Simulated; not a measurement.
**What a trial cell of SrC3 relaxes into**

Theory: DFT PBE, scalar-relativistic, plane waves, PAW. Cutoff 420 eV, Γ-centred k mesh, Gaussian smearing, no spin polarisation in the final step.

SrC3 was placed on the AlF3 structure type (R-3c, No. 167), with Sr in place of Al, C in place of F, at a guessed volume.

```
Sr C
1.0
     2.74744    1.58624    4.62362
    -2.74744    1.58624    4.62362
     0.00000   -3.17247    4.62362
Sr C
2 6
Cartesian
  0.0000 0.0000 6.9354
  0.0000 0.0000 0.0000
  -0.3984 -1.5862 5.7795
  1.5729 0.4481 5.7795
  -1.1745 1.1381 5.7795
  0.3984 1.5862 8.0913
  -1.5729 -0.4481 8.0913
  1.1745 -1.1381 8.0913
```

Cell and atoms relax at zero pressure; the relaxation can't lower the symmetry of the start. After a coarse first stage the cell is made exact in the group found at 0.06 Å.

The zero of energy is the elements' standard structures at the same level; no fitted shifts are applied.

Problem. What does it relax into?

Solution. It keeps R-3c (No. 167), but not the shape of the type it started on. Conventional cell: a = 5.205 Å, c = 17.862 Å. Around Sr lie 6 C at 2.76 Å; C is coordinated by 2 C at 1.42 Å.

```xyz
8
Lattice="2.6023 1.5024 5.9540 -2.6023 1.5024 5.9540 0.0000 -3.0048 5.9540" Properties=species:S:1:pos:R:3 pbc="T T T"
Sr    0.0000    0.0000    8.9310
Sr    0.0000    0.0000    0.0000
C     0.8216    0.0000   13.3965
C    -0.4108    0.7115   13.3965
C    -0.4108   -0.7115   13.3965
C    -0.8216    0.0000    4.4655
C     0.4108   -0.7115    4.4655
C     0.4108    0.7115    4.4655
```

Problem. What are its volume, energy, density and gap?

Solution. The volume per atom is 17.46 Å³. The density is 2.94 g/cm³. The energy over the elements is 0.706 eV/atom. The gap on the 6×6×6 mesh is 2.01 eV.

The final run used a 6×6×6 mesh on its 8-atom cell and 0.02 eV smearing. A structure relaxed within its symmetry needn't be a true minimum.

Cost: 3 runs of about 2.7 core-minutes in all, on Arm Neoverse V2 (shared hosts).